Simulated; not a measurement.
This log comes from an electronic-structure code, run on a 12-atom cell of Sr3CaF8 built on the fluorite structure (relaxed group Cmmm). Cell and atoms come from a relaxation with r2SCAN.

The cell given to it:
```
CELL_PARAMETERS angstrom
4.02836 -5.71079 0.00000
4.02836 5.71079 0.00000
0.00000 0.00000 4.03632
ATOMIC_POSITIONS crystal
Sr 0.00000 0.50000 0.00000
F 0.38073 0.13698 0.50000
F 0.13698 0.38073 0.50000
Ca 0.50000 0.50000 0.50000
F 0.87438 0.12562 0.00000
F 0.61839 0.38161 0.00000
Sr 0.00000 0.00000 0.50000
F 0.38161 0.61839 0.00000
F 0.12562 0.87438 0.00000
Sr 0.50000 0.00000 0.00000
F 0.86302 0.61927 0.50000
F 0.61927 0.86302 0.50000
```

Main lines of the log:
```
scf.n_extra_bands = 7 over 48 filled bands (N_el = 96.0): the run solves 55 bands
Pseudopotential: Sr, paw, valence charge 10, recommended cutoff 420 eV (normal)
Pseudopotential: F, paw, valence charge 7, recommended cutoff 420 eV (normal)
Pseudopotential: Ca, paw, valence charge 10, recommended cutoff 420 eV (normal)
Functional definition: HSE06
  parameter a = 0.25
  parameter omega = 0.11/bohr
  exchange = pbe_x - a*pbe_x_sr(omega) + a*exact_x_sr(omega)
  correlation = pbe_c
Crystal: 12 atoms, lattice volume = 185.712 Å³
Basis set: ecut = 420 eV, 3663 PW (Γ)
Bands: 55, of which v1, the nominal top of the filled ones, is band 48 counted from 1 (47 counted from 0)
Symmetry: 8 space group operations
Space group: Cmmm (ITA 65)
k-points: 9 of 16
Exchange kernel: α = 0.2500, screened, ω = 0.2079 Å⁻¹, Wigner–Seitz truncation, v(0) = 1021.5273 eV·Å³, q-mesh 2×2×4
hybrid outer 1: dexx = +3.622e-2 eV, tail = 4.55e-5 eV
hybrid outer 2: dexx = +9.201e-7 eV, tail = 2.34e-8 eV, Δε = 2.10e-3 eV, ΔF = 1.71e-3 eV/Å
Free energy (F): -18948.801807 eV
Fermi energy:    1.740597 eV
--- Per-component energies (eV) ---
  E_band       = -811.804059
  E_kinetic    = 2693.980636
  E_local      = -7220.620340
  E_nonlocal   = 1244.706277
  E_hartree    = 2445.103480
  E_xc         = -1043.012928
  E_vxc        = -1181.932665
  E_exx        = -313.969776
  E_paw        = -10505.745236
  E_vpaw       = -610.224745
  E_ewald      = -6247.750619
  E_core_change = -1.509854
--- Forces (eV/Å), atoms counted from 1 ---
  atom   1  Sr      0.00000      0.00000      0.00000
  atom   2  F     -0.02033    -0.01803      0.00000
  atom   3  F     -0.02033      0.01803      0.00000
  atom   4  Ca      0.00000      0.00000      0.00000
  atom   5  F       0.00000      0.00410      0.00000
  atom   6  F       0.00000    -0.03201      0.00000
  atom   7  Sr      0.00000      0.00000      0.00000
  atom   8  F       0.00000      0.03201      0.00000
  atom   9  F       0.00000    -0.00410      0.00000
  atom  10  Sr      0.00000      0.00000      0.00000
  atom  11  F       0.02033    -0.01803      0.00000
  atom  12  F       0.02033      0.01803      0.00000
--- Stress (GPa, compression-positive) ---
        0.883961       0.000000       0.000000
        0.000000       0.878993       0.000000
        0.000000       0.000000       0.889621
  P = ⅓ Tr σ = 0.8842 GPa (8.842 kbar)
--- Band table (eV; the first three rows and the last of 9) ---
  k-point 0: bands = […, 1.3661, 1.3926, 1.5096, 1.5432, 1.5474, 1.7406, 10.6820, 11.9592, 13.5893, 13.6301, …]
  k-point 1: bands = […, 1.3738, 1.4418, 1.4816, 1.4958, 1.5140, 1.6987, 11.6126, 12.2767, 12.5476, 12.7731, …]
  k-point 2: bands = […, 1.4077, 1.4339, 1.5035, 1.6018, 1.6381, 1.6899, 12.1163, 12.4082, 12.4965, 12.8559, …]
  k-point 8: bands = […, 1.2991, 1.3482, 1.3995, 1.4380, 1.6843, 1.7209, 11.7385, 12.1215, 13.6659, 13.8059, …]
```

bands.tsv, columns around the gap (it counts bands from 0):
```tsv
# k_distance	band_43	band_44	band_45	band_46	band_47	band_48	band_49	band_50	band_51
# fermi_ev = 1.740597
# [0, 0, 0] at k_distance = 0.000000
# [-0.5, 0.5, 0] at k_distance = 0.550116
# [-0.3743956923, 0.6256043077, 0] at k_distance = 0.746025
# [0.3743956923, 0.3743956923, 0] at k_distance = 1.419233
# [0, 0, 0.5] at k_distance = 2.392273
# [0.3743956923, 0.3743956923, 0.5] at k_distance = 2.976232
# [-0.3743956923, 0.6256043077, 0.5] at k_distance = 3.649440
# [-0.5, 0.5, 0.5] at k_distance = 3.845350
# [0, 0.5, 0] at k_distance = 4.758314
# [-0.005208, 0, 0] at k_distance = 5.237189
# levels_relative_to = fermi_ev
0.000	-0.348	-0.231	-0.197	-0.193	0.000	8.941	10.219	11.849	11.890
0.550	-0.270	-0.246	-0.173	-0.166	-0.077	10.301	10.699	10.785	11.120
0.746	-0.285	-0.281	-0.216	-0.177	-0.089	10.415	10.527	10.804	10.916
1.419	-0.285	-0.281	-0.216	-0.177	-0.089	10.415	10.527	10.804	10.916
2.392	-0.307	-0.237	-0.139	-0.103	-0.051	10.376	10.668	10.756	11.115
2.976	-0.354	-0.331	-0.265	-0.137	-0.069	10.106	10.469	11.396	11.535
3.649	-0.354	-0.331	-0.265	-0.137	-0.069	10.106	10.469	11.396	11.535
3.845	-0.392	-0.341	-0.303	-0.056	-0.020	9.998	10.381	11.925	12.065
4.758	-0.377	-0.336	-0.306	-0.246	-0.143	10.152	10.300	10.718	10.837
5.237	-0.348	-0.231	-0.197	-0.193	0.000	8.942	10.219	11.848	11.890
```
In order the rows are Γ, Y, C₀, Σ₀, Z, A₀, E₀, T, S, Γ–S (0.01).

Task: Write the input file that gave this output.

Result:
```yaml
crystal:
  # lattice and atoms as above
kpoints:
  mp_grid: { grid: [2, 2, 4] }
  band_path:
    path:
      - [0.0, 0.0, 0.0]
      - [-0.5, 0.5, 0.0]
      - [-0.3743956923, 0.6256043077, 0.0]
      - [0.3743956923, 0.3743956923, 0.0]
      - [0.0, 0.0, 0.5]
      - [0.3743956923, 0.3743956923, 0.5]
      - [-0.3743956923, 0.6256043077, 0.5]
      - [-0.5, 0.5, 0.5]
      - [0.0, 0.5, 0.0]
      - [-0.005208, 0.0, 0.0]
    npoints: 1
hamiltonian:
  xc: hse06
scf:
  occupations: { method: fixed }
  n_extra_bands: 7
output:
  forces: true
  stress: true
  eigenvalues: true
```
A single point prints forces and stress when the output block asks for them. The exchange loop and the term E_exx show exact exchange. Keys that aren't typed take their defaults; thresholds and the kind of smearing can't be read off these lines.

It took 30 s on 1 × NVIDIA H100 80GB HBM3 with 2 threads of AMD EPYC 7R13 Processor (Zen 3), with other jobs on the host, load about 0.7 per core; peak host memory 1.9 GiB.

Values at 0 K without nuclear motion; spin polarisation is off, and the phase may be a hypothetical one.

The stress of a hybrid is loosely converged in these runs.

The meshes of the hybrids are coarse, so their gaps aren't converged to the digits shown.
